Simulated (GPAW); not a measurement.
Runs of GPAW 26.7.0 on CuO. Symmetry: Pm-3m, No. 221, cubic system. Conventional cell: a = 2.553 Å, b = 2.553 Å, c = 2.553 Å, α = 90.00°, β = 90.00°, γ = 90.00°. Cu (site symmetry m-3m) is surrounded by 8 O at 2.21 Å. O (site symmetry m-3m) has 8 Cu at 2.21 Å as nearest neighbours. Measurements of this composition are mostly on another form, of space group No. 15.

```tsv
task	level	potentials or basis	cell	k mesh	older calculator (legacy_gpaw)	band path	band points	optimizer	fmax	gap on the mesh (eV)	pressure (GPa)
relaxation of cell and atoms	PBEsol	PAW data sets generated in the run's folder for this functional, pw	relaxed to 2 GPa	10 × 10 × 10	-	-	-	BFGS	0.02 eV/Å	none	2.4
relaxation of cell and atoms	PBEsol	PAW data sets generated in the run's folder for this functional, pw	relaxed to 5 GPa	10 × 10 × 10	-	-	-	BFGS	0.02 eV/Å	none	5.2
relaxation of cell and atoms	PBEsol	PAW data sets generated in the run's folder for this functional, pw	relaxed	10 × 10 × 10	-	-	-	BFGS	0.02 eV/Å	none	0.0
relaxation of cell and atoms	PBEsol	PAW data sets generated in the run's folder for this functional, pw	relaxed to 20 GPa	10 × 10 × 10	-	-	-	BFGS	0.02 eV/Å	none	20.2
band structure	PBE	PAW data sets generated in the run's folder for this functional, pw	as given	8 × 8 × 8	-	GXMGRX,MR	100	-	-	-	(a)
band structure	OLYP	PAW data sets generated in the run's folder for this functional, pw	as given	8 × 8 × 8	-	GXMGRX,MR	100	-	-	-	23.3
```

Alike in all rows: no spin polarisation; cutoff (eV) 800; smearing fermi-dirac 0.05 eV.

**Question.** Estimate the missing entries.

**Answer.** (a) 22.3.

Caveats: with these Cu and Au data sets, volumes or pressures lay over 1.5 % or 2 GPa off other programs in two to four cells of ten; an odd number of electrons without spin polarisation forces a metal; a magnetic or distorted state may lie lower; the run has no spin polarisation; semilocal functionals often make such compounds metallic where correlation or magnetic order opens a gap, which also shifts bond lengths; the real-space grid changes only in steps as the cell moves (some runs); so large a pressure means that the cell lies far from this level's equilibrium, or that cutoff or potentials fall short (some runs).

A gap of «none» marks a metal or a gap under the smearing width.

Wall time of the runs with 2 atoms in the input: OLYP band structure, 45 s; PBE band structure, 58 s; PBEsol cell relaxation (4 runs), 93 s to 2.4 min each. They ran on one thread of Intel Xeon Platinum 8259CL (Skylake/Cascade Lake). Each time covers all that its run computed. The hosts were shared with other jobs.
